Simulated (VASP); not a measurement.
The system is SiSe2.

```
CELL_PARAMETERS angstrom
0.00000 3.29650 3.29650
3.29650 0.00000 3.29650
3.29650 3.29650 0.00000
ATOMIC_POSITIONS crystal
Si 0.00000 0.00000 0.00000
Se 0.75000 0.75000 0.75000
Se 0.25000 0.25000 0.25000
```

The cell was built by a generator and needn't be a form met in nature.

| Property | Result |
| --- | --- |
| Program | VASP 6.6.1 |
| Task | relaxation of cell and atoms |
| Functional | optB86b-vdW |
| Potentials or basis | VASP PAW PBE potentials, release 64 (Si, Se) |
| Cutoff | 600 eV |
| k mesh | 7 × 7 × 7 |
| Occupations | gaussian, width 0.1 eV |
| Spin | no spin polarisation |

At the start: pressure -4.9 GPa; volume 23.88 Å³/atom.

Problem. How do energy, volume and symmetry change on relaxing?

Solution. Over 3 steps the energy falls by 40.4 meV/atom and the volume is 21.48 Å³/atom (-10.1 %); space group Fm-3m (No. 225, to 0.05 Å).

Step by step:
```csv
step,energy change (eV),largest force (eV/Å),pressure (GPa),volume (Å³)
1,0.0000,0.0000,-4.91,71.65
2,-0.1212,0.0000,0.11,64.32
3,-0.1212,0.0000,0.01,64.44
```

Final structure:
```
Si Se
1.0
     0.00000    3.18211    3.18211
     3.18211    0.00000    3.18211
     3.18211    3.18211    0.00000
Si Se
1 2
Direct
  0.00000 0.00000 0.00000
  0.75000 0.75000 0.75000
  0.25000 0.25000 0.25000
```

Caveat: the PAW data sets were made with another functional, which shifts forces and pressure a little.

Run time: the optB86b-vdW cell relaxation behind this (3 atoms in its input) took 3 min on one MPI rank of Intel Xeon Platinum 8559C (Emerald Rapids). The command was `mpirun -np 1 vasp_std > vasp.out`. The host was shared, so the time is rough.
